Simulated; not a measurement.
An input:

```yaml
crystal:
  lattice:
    - [3.0425303978, 0.0, 0.0]
    - [0.0, 3.0425303978, 0.0]
    - [0.0, 0.0, 3.0425303978]
  atoms:
    - { symbol: Tl, position: [0.0, 0.0, 0.0] }
hamiltonian:
  xc: lda
  pseudopotentials:
    kind: paw
    paw:
      Tl: "pseudopotentials/Tl.paw"
basis:
  ecutwfc: 420
  fft_grid_basis: typed
kpoints:
  mp_grid: { grid: [12, 12, 12], shift: [0, 0, 0] }
magnetization:
  spin_polarized: false
scf:
  occupations: { method: fermi_dirac, width: 0.1 }
  lower_state_search: "off"
output:
  stress: true
```

and its output:

```
Warning: the record states the generating functional pbe (its physics header spells it `PBE`), which answers neither for hamiltonian.xc's functional nor for the lda family's — results may be inconsistent (PPs are generated against a specific XC)
Engine: dft, aarch64-unknown-linux-gnu
Pseudopotentials: kind: paw
Pseudopotential: Tl, paw, valence charge 13, recommended cutoff 420 eV (normal) 
Functional definition: SPW92
  exchange = slater_x
  correlation = pw_c
Crystal: 1 atoms, lattice volume = 28.165 Å³
Basis set: ecut = 420 eV, 515 PW (Γ)
Bands: 11, of which v1, the nominal top of the filled ones, is band 7 counted from 1 (6 counted from 0)
Symmetry: 48 space group operations
Space group: Pm-3m (ITA 221), of the structure as read, at distance tolerance 3.0e-5 Å
k-points: 84 of 1728
Non-local potential: Tl, projectors of the file, l = 0: 2, l = 1: 2, l = 2: 2, l = 3: 1
PAW form: soft (Blöchl's): semilocal exchange-correlation on the pseudo side does not see the compensation charge
PAW frozen core: Tl, regenerated for the run's functional, and the local potential with it (the file was generated under x = pbe(κ = 0.804, μ = 0.2195149727645171), c = pbe(β = 0.06672455060314922))
PAW one-centre angular grid: Tl, 590 points (default); XC on 64 Gauss nodes
Initial density: superposition of atomic densities (neutral atoms: chi_scale 0, normalization atom), corrected by the library's trained network
Initial wavefunctions: pseudopotential atomic-orbital guess
Functional: x = slater, c = lda
SCF iter   1: F=—  HF=-11146.462127 eV  |F-HF|=—  |Δ(HF+E_count)|=         —  Δρ=4.67e-3  dr2=4.77e-3  ethr=1.77e-3  ⟨swp⟩=5.3  Hψ=5881  notcnv=0
SCF iter   2: F=—  HF=-11146.459303 eV  |F-HF|=—  |Δ(HF+E_count)|=   2.82e-3  Δρ=6.82e-4  dr2=7.74e-5  ethr=3.67e-5  ⟨swp⟩=2.3  Hψ=2144  notcnv=0
SCF iter   3: F=—  HF=-11146.459303 eV  |F-HF|=—  |Δ(HF+E_count)|=   5.49e-7  Δρ=2.62e-4  dr2=1.19e-5  ethr=5.95e-7  ⟨swp⟩=1.3  Hψ=996  notcnv=0
iter 4 did not close the SCF: its close was put off for the readings that it lacked (scf_convergence_deferred on its scf_iter line)
SCF iter   4: F=-11146.459304 eV  HF=-11146.459304 eV  |F-HF|=1.98e-8  |Δ(HF+E_count)|=   1.10e-6  Δρ=1.37e-5  dr2=4.44e-8  ethr=9.18e-8  ⟨swp⟩=1.0  Hψ=912  notcnv=0
iter 5 did not close the SCF: its close was put off for the readings that it lacked (scf_convergence_deferred on its scf_iter line)
SCF iter   5: F=-11146.459304 eV  HF=-11146.459304 eV  |F-HF|=1.02e-9  |Δ(HF+E_count)|=   5.81e-9  Δρ=2.42e-6  dr2=1.43e-9  ethr=3.42e-10  ⟨swp⟩=2.0  Hψ=1463  notcnv=0
SCF iter   6: F=-11146.459304 eV  HF=-11146.459304 eV  |F-HF|=7.28e-12  |Δ(HF+E_count)|=  1.46e-10  Δρ=3.22e-7  dr2=1.69e-11  ethr=1.10e-11  ⟨swp⟩=1.6  Hψ=2715  notcnv=0
SCF 1 converged in 6 iterations: F = -11146.459304 eV  dr2 = 1.69e-11
SCF converged after 6 iterations
Free energy (F): -11146.459304 eV
Harris-Foulkes:  -11146.459304 eV  (|F-HF|=7.28e-12)
Internal energy: -11146.444568 eV  (E = F + TS)
E sigma→0 (E₀):  -11146.451936 eV
Entropy (-TS):   -0.014736 eV (-14.736 meV/atom)
Fermi energy:    10.247659 eV
--- Per-component energies (eV) ---
  E_band       = 3.655190
  E_kinetic    = 334.635660
  E_local      = -906.462407  (includes V_loc(G=0)·N_el)
  E_nonlocal   = 321.276764
  E_hartree    = 336.715369
  E_xc         = -229.147455
  E_vxc        = -143.430931  (∫ρ·V_xc dr)
  E_paw        = -9868.627763  (= ΣΔE_a)
  E_vpaw       = -275.794537  (= ΣTr[D̂ρ^β])
  E_aug_tail   = 0.000032  (compensation charges beyond the density's cutoff)
  E_ewald      = -1134.693207
  E_core_change = -0.141561  (= ΣΔE_core)
  E_smearing   = -0.014736  (= −TS)
  E_closure    = 0.000000  (closes the sum)
  Σ components = -11146.459304   (vs F -11146.459304, Δ=0.00e0)
--- Stress (GPa, compression-positive) ---
        1.832681       0.000000       0.000000
        0.000000       1.832681       0.000000
        0.000000       0.000000       1.832681
  P = ⅓ Tr σ = 1.8327 GPa (18.327 kbar)
```

The run behind this took 0.98 s on 2 threads (processor not recorded). The program was a development build.
